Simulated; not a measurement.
Below is a relaxed structure of LiC₆. The cell was found from a structure generator's guess, not taken from experiment.

All numbers below come from an electronic-structure code, DFT PBE+D3(BJ), scalar-relativistic, plane waves, PAW. Cutoff 420 eV, Γ-centred mesh, Gaussian smearing, no spin polarisation.

```xyz
14
Lattice="4.3177 0.0000 0.0000 -2.1589 3.7393 0.0000 0.0000 0.0000 6.6569" Properties=species:S:1:pos:R:3 pbc="T T T"
Li    2.1589    1.2464    0.0000
Li    0.0000    2.4928    0.0000
C     0.7195    1.2461    4.8676
C    -1.4394    2.4931    4.8676
C     2.8788    0.0000    4.8676
C    -0.7195    1.2461    4.8676
C     1.4394    2.4931    4.8676
C     1.4389    0.0000    4.8676
C    -0.7195    1.2461    1.7893
C     1.4394    2.4931    1.7893
C     1.4389    0.0000    1.7893
C     0.7195    1.2461    1.7893
C    -1.4394    2.4931    1.7893
C     2.8788    0.0000    1.7893
```

Formation energies are uncorrected and refer to the elements' standard structures at the same level.

Question: What space group does it have?

Answer: P6/mmm (No. 191). Conventional cell: a = 4.318 Å, c = 6.657 Å. Li is surrounded by 12 C at 2.30 Å and 3 Li at 2.49 Å; around C lie 3 C at 1.44 Å and 2 Li at 2.30 Å.

Question: How far does it lie from the elements in energy?

Answer: +0.03 eV/atom. The formation energy is too near zero to say whether this cell lies below the elements.

Question: Is it a metal?

Answer: Yes, bands cross the Fermi level on the 12×12×6 mesh.

The last run used a 12×12×6 mesh (in the run's order of axes) for its 14-atom cell and Gaussian smearing of 0.10 eV. For metals, differences of a few meV/atom aren't resolved. A structure relaxed within its symmetry needn't be a true minimum.

Wall-clock times with 14 atoms in the input, where recorded: PBE+D3(BJ) single point (3 runs), 11 to 47 s each; PBE+D3(BJ) cell relaxation (2 runs), 2.6 to 5.9 min each. They ran on one thread of Arm Neoverse N1. Launch command: `dft run input.yaml --threads 1 --pin off --max-ram 2560MiB --backend cpu --events-out ev --progress --plain --runs-dir out`. The times give a sense of scale, and aren't a controlled comparison. The hosts were shared, and the program was a development build.
